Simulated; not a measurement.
A relaxation computed with an electronic-structure code, from input to last step.

```yaml
crystal:
  lattice:
    - [5.7718140308, 0.0, 0.0]
    - [0.0, 5.7718140308, 0.0]
    - [0.0, 0.0, 5.7718140308]
  atoms:
    - { symbol: Hf, position: [0.25, 0.25, 0.25] }
    - { symbol: Hf, position: [0.25, 0.75, 0.75] }
    - { symbol: Hf, position: [0.75, 0.75, 0.25] }
    - { symbol: Hf, position: [0.75, 0.25, 0.75] }
    - { symbol: Si, position: [0.0, 0.5, 0.5] }
    - { symbol: Si, position: [0.0, 0.5, 0.0] }
    - { symbol: Si, position: [0.5, 0.0, 0.5] }
    - { symbol: Si, position: [0.0, 0.0, 0.5] }
    - { symbol: Si, position: [0.5, 0.0, 0.0] }
    - { symbol: Si, position: [0.5, 0.5, 0.0] }
basis:
  ecutwfc: 420
kpoints:
  mp_grid: { grid: [4, 4, 4] }
hamiltonian:
  xc: pbe
scf:
  occupations: { method: gaussian, width: 0.1 }
  lower_state_search: "off"
output:
  forces: true
  stress: true
  eigenvalues: true
relax:
  adjacent_minimum: "off"
  f_tol: 0.04
  max_steps: 70
  cell: { stress_tol: 0.4 }
```

```bash
dft run input.yaml --threads 1 --pin off --max-ram 2560MiB --backend cpu --events-out ev --progress --plain --runs-dir out
```

Theory: DFT PBE, scalar-relativistic, plane waves, PAW.

Of 5 frames 5 are shown, positions in Å and forces in eV/Å; the SCF threshold varies from step to step. Steps run on the plane waves of an earlier cell, with a Pulay correction in the pressure. The basis is chosen afresh for the last frame, the zero of the energies, and at times for earlier ones too; energy and pressure step there, also at an unchanged geometry.

```xyz
10
Lattice="5.7718 0.0000 0.0000 0.0000 5.7718 0.0000 0.0000 0.0000 5.7718" Properties=species:S:1:pos:R:3:forces:R:3 pbc="T T T" step=1 free_energy_over_end_meV_per_atom=219.99 pressure_GPa=20.29
Hf    1.4430    1.4430    1.4430    0.0000    0.0000    0.0000
Hf    1.4430    4.3289    4.3289    0.0000    0.0000    0.0000
Hf    4.3289    4.3289    1.4430    0.0000    0.0000    0.0000
Hf    4.3289    1.4430    4.3289    0.0000    0.0000    0.0000
Si    0.0000    2.8859    2.8859    0.0000    0.0000    0.0000
Si    0.0000    2.8859    0.0000    0.0000    0.0000    0.0000
Si    2.8859    0.0000    2.8859    0.0000    0.0000    0.0000
Si    0.0000    0.0000    2.8859    0.0000    0.0000    0.0000
Si    2.8859    0.0000    0.0000    0.0000    0.0000    0.0000
Si    2.8859    2.8859    0.0000    0.0000    0.0000    0.0000
10
Lattice="6.0597 0.0000 0.0000 0.0000 6.0597 0.0000 0.0000 0.0000 6.0597" Properties=species:S:1:pos:R:3:forces:R:3 pbc="T T T" step=2 free_energy_over_end_meV_per_atom=11.73 pressure_GPa=3.55
Hf    1.5149    1.5149    1.5149    0.0000    0.0000    0.0000
Hf    1.5149    4.5448    4.5448    0.0000    0.0000    0.0000
Hf    4.5448    4.5448    1.5149    0.0000    0.0000    0.0000
Hf    4.5448    1.5149    4.5448    0.0000    0.0000    0.0000
Si    0.0000    3.0299    3.0299    0.0000    0.0000    0.0000
Si    0.0000    3.0299    0.0000    0.0000    0.0000    0.0000
Si    3.0299    0.0000    3.0299    0.0000    0.0000    0.0000
Si    0.0000    0.0000    3.0299    0.0000    0.0000    0.0000
Si    3.0299    0.0000    0.0000    0.0000    0.0000    0.0000
Si    3.0299    3.0299    0.0000    0.0000    0.0000    0.0000
10
Lattice="6.1286 0.0000 0.0000 0.0000 6.1286 0.0000 0.0000 0.0000 6.1286" Properties=species:S:1:pos:R:3:forces:R:3 pbc="T T T" step=3 free_energy_over_end_meV_per_atom=1.92 pressure_GPa=0.68
Hf    1.5322    1.5322    1.5322    0.0000    0.0000    0.0000
Hf    1.5322    4.5965    4.5965    0.0000    0.0000    0.0000
Hf    4.5965    4.5965    1.5322    0.0000    0.0000    0.0000
Hf    4.5965    1.5322    4.5965    0.0000    0.0000    0.0000
Si    0.0000    3.0643    3.0643    0.0000    0.0000    0.0000
Si    0.0000    3.0643    0.0000    0.0000    0.0000    0.0000
Si    3.0643    0.0000    3.0643    0.0000    0.0000    0.0000
Si    0.0000    0.0000    3.0643    0.0000    0.0000    0.0000
Si    3.0643    0.0000    0.0000    0.0000    0.0000    0.0000
Si    3.0643    3.0643    0.0000    0.0000    0.0000    0.0000
10
Lattice="6.1453 0.0000 0.0000 0.0000 6.1453 0.0000 0.0000 0.0000 6.1453" Properties=species:S:1:pos:R:3:forces:R:3 pbc="T T T" step=4 free_energy_over_end_meV_per_atom=1.55 pressure_GPa=0.03
Hf    1.5363    1.5363    1.5363    0.0000    0.0000    0.0000
Hf    1.5363    4.6089    4.6089    0.0000    0.0000    0.0000
Hf    4.6089    4.6089    1.5363    0.0000    0.0000    0.0000
Hf    4.6089    1.5363    4.6089    0.0000    0.0000    0.0000
Si    0.0000    3.0726    3.0726    0.0000    0.0000    0.0000
Si    0.0000    3.0726    0.0000    0.0000    0.0000    0.0000
Si    3.0726    0.0000    3.0726    0.0000    0.0000    0.0000
Si    0.0000    0.0000    3.0726    0.0000    0.0000    0.0000
Si    3.0726    0.0000    0.0000    0.0000    0.0000    0.0000
Si    3.0726    3.0726    0.0000    0.0000    0.0000    0.0000
10
Lattice="6.1453 0.0000 0.0000 0.0000 6.1453 0.0000 0.0000 0.0000 6.1453" Properties=species:S:1:pos:R:3:forces:R:3 pbc="T T T" step=5 free_energy_over_end_meV_per_atom=0.00 pressure_GPa=0.10
Hf    1.5363    1.5363    1.5363    0.0000    0.0000    0.0000
Hf    1.5363    4.6089    4.6089    0.0000    0.0000    0.0000
Hf    4.6089    4.6089    1.5363    0.0000    0.0000    0.0000
Hf    4.6089    1.5363    4.6089    0.0000    0.0000    0.0000
Si    0.0000    3.0726    3.0726    0.0000    0.0000    0.0000
Si    0.0000    3.0726    0.0000    0.0000    0.0000    0.0000
Si    3.0726    0.0000    3.0726    0.0000    0.0000    0.0000
Si    0.0000    0.0000    3.0726    0.0000    0.0000    0.0000
Si    3.0726    0.0000    0.0000    0.0000    0.0000    0.0000
Si    3.0726    3.0726    0.0000    0.0000    0.0000    0.0000
```

The start puts this composition into another compound's structure type, which needn't suit it. At the end the space group is Pn-3m (tolerance 0.05 Å).

The run took 61 s on 1 thread of Intel(R) Xeon(R) Platinum 8488C (Sapphire Rapids) (shared host), peak memory 0.6 GiB.

The k mesh is coarse. Spin–orbit coupling is left out, which can shift energies with elements as heavy as these.